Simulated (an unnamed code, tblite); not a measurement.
# MoSeS with GFN2-xTB from a Python script

These are simulated results from tblite 0.8.0, not measurements. The cell was built from a prototype and was relaxed with r2SCAN in plane waves (unnamed code). It may be hypothetical. It is a single sheet, repeated along a and b, with vacuum along c. All runs are without spin polarisation.

In-plane lattice: a = 3.250 Å, b = 3.250 Å, γ = 120.0°; thickness between the outer nuclei 3.21 Å. Mo has 3 S at 2.41 Å and 3 Se at 2.52 Å; S has 3 Mo at 2.41 Å; Se has 3 Mo at 2.52 Å.

tblite solves periodic systems at the zone centre alone, so the script builds a cluster of 3×3×1 conventional cells (27 atoms), which folds in a coarse mesh of k points.

The script, run.py:

```python
import json
from ase import Atoms
from ase.build import make_supercell
from ase.units import Bohr, GPa, Hartree
from tblite.interface import Calculator

atoms = Atoms(['Mo', 'S', 'Se'],
              cell=[[3.250124, 0.0, -0.0], [-1.625062, 2.81469, -0.0], [-0.0, -0.0, 30.77512]],
              scaled_positions=[[0.333333, 0.666667, 0.294262], [0.666667, 0.333333, 0.343629], [0.666667, 0.333333, 0.239441]],
              pbc=True)
cluster = make_supercell(atoms, [[3, 0, 0], [0, 3, 0], [0, 0, 1]])
calc = Calculator('GFN2-xTB', cluster.numbers, cluster.positions / Bohr, lattice=cluster.cell[:] / Bohr, periodic=cluster.pbc)
calc.set('temperature', 0.02 / Hartree)
calc.set('max-iter', 150)
res = calc.singlepoint()
levels = res.get('orbital-energies') * Hartree
nv = round(res.get('orbital-occupations').sum() / 2)
cells = len(cluster) // len(atoms)
out = {'energy_per_cell': res.get('energy') * Hartree / cells, 'homo': levels[nv - 1], 'lumo': levels[nv],
       'stress': (-res.get('virial') * Hartree / cluster.get_volume() / GPa).tolist(), 'charges': res.get('charges')[:len(atoms)].tolist(), 'electrons': 2 * nv / cells}
json.dump(out, open('results.json', 'w'))
for key, value in out.items():
    print(key, value)
```

Command: `python run.py`.

Output:

```
------------------------------------------------------------
  cycle        total energy    energy error   density error
------------------------------------------------------------
      1     -74.04825321909  -7.4208163E+01   4.4984905E-01
      2     -70.00655879839   4.0416944E+00   8.0026638E-01
      3     -78.16488469920  -8.1583259E+00   2.7221369E-01
      4     -77.80046379937   3.6442090E-01   2.7262684E-01
      5     -78.11276542142  -3.1230162E-01   1.2777325E-01
      6     -77.94170338264   1.7106204E-01   1.1008781E-01
      7     -78.23117488083  -2.8947150E-01   4.7374026E-02
      8     -78.25126714095  -2.0092260E-02   1.9108546E-02
      9     -78.25271888048  -1.4517395E-03   1.6085778E-02
     10     -78.25314929221  -4.3041174E-04   1.0934442E-02
     11     -78.25441217472  -1.2628825E-03   1.8291498E-03
     12     -78.25443157925  -1.9404534E-05   7.9018214E-04
     13     -78.25444076200  -9.1827539E-06   2.5893123E-04
     14     -78.25444139987  -6.3786631E-07   2.4781890E-04
     15     -78.25444140400  -4.1289070E-09   1.1556635E-04
     16     -78.25444142401  -2.0012692E-08   9.1048488E-05
     17     -78.25444154900  -1.2498482E-07   2.0770841E-05
     18     -78.25444155216  -3.1623131E-09   1.5633146E-05
------------------------------------------------------------

energy_per_cell -236.60131302190015
homo -11.687059792068784
lumo -10.25089450105022
stress [[-0.9375588957457655, -3.3235038510843193e-06, 7.361126674000126e-07], [-3.3235038510699244e-06, -0.9375601691949833, -2.6217242210641256e-07], [7.361126673696139e-07, -2.621724221159375e-07, 0.7210815608240249]]
charges [0.04820087759019753, -0.06478645516207164, 0.0165852641201161]
electrons 18.0
```

The cycle table is in hartree for the whole cluster, and the lines after it are in eV (the energy for one cell). The printed stress is in GPa and positive in compression, and the pressure is its mean diagonal, here averaged over the vacuum too.

GFN2-xTB gives a gap of 1.44 eV. On the same cell, plane-wave PBE (unnamed code, 12×12×1 k points and the special points) gives a gap of 1.50 eV and r2SCAN a gap of 1.57 eV; on shared hosts these took about 14 and 34 core-seconds on the 3-atom cell. Semilocal gaps usually lie below measured ones. xTB was fitted to molecules, so gaps, charges and pressures of solids can be far off, and the gap also depends on the size of the cluster.

xTB was fitted mostly to molecules, and a small cluster samples few k points, so gaps, pressures and kinks along a curve can be far from a solid's.

Spin-orbit coupling is left out.
